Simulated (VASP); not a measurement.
**TiB5: single point with PBE**

TiB5:

```xyz
6
Lattice="4.2796 0.0000 0.0000 -2.1398 3.7062 0.0000 0.0000 0.0000 3.4824" Properties=species:S:1:pos:R:3 pbc="T T T"
Ti    0.0000    0.0000    0.0000
B    -1.0699    1.8531    1.7412
B     0.0000    2.4708    0.0000
B     2.1398    1.2354    0.0000
B     2.1398    0.0000    1.7412
B     1.0699    1.8531    1.7412
```

The cell was built by a generator and needn't be a form met in nature.

The cell isn't the ideal one: species swapped into the ErNi5 type (P6/mmm, No. 191).

```json
{
  "Program": "VASP 6.6.1",
  "Task": "single point",
  "Functional": "PBE",
  "Potentials or basis": "VASP PAW PBE potentials, release 64 (Ti_sv, B)",
  "Cutoff": "520 eV",
  "k mesh": "6 × 6 × 6",
  "Occupations": "gaussian, width 0.1 eV",
  "Spin": "no spin polarisation"
}
```

```json
{
  "Pressure": "-36.9 GPa",
  "Band gap on the k mesh": "none (metal or under the smearing width)"
}
```

Stress tensor (GPa, compression positive):
```
-27.16   0.00   0.00
  0.00 -27.16   0.00
  0.00   0.00 -56.37
```

Levels at points of the mesh, in eV from the Fermi level:
```csv
k point,band 10,band 11,band 12,band 13,band 14,band 15,band 16,band 17,band 18,band 19
"(0.00, 0.00, 0.00)",-4.06,-4.06,-3.65,0.72,0.72,1.27,1.38,2.25,2.25,2.34
"(0.50, 0.00, 0.00)",-2.97,-2.42,-1.66,-1.27,-0.24,0.18,1.08,1.43,2.10,3.50
"(0.00, 0.00, 0.50)",-4.03,-4.03,-2.85,-2.25,-2.25,1.23,1.23,1.53,3.14,3.14
"(0.50, 0.00, 0.50)",-4.95,-4.81,-1.99,-0.45,0.71,1.83,2.08,2.19,2.91,3.50
```

Wall time 15 s on 1 thread of Intel(R) Xeon(R) 6975P-C (Granite Rapids) (shared host), peak memory 0.18 GiB.

Caveat: the pressure on the cell as given is tens of GPa.
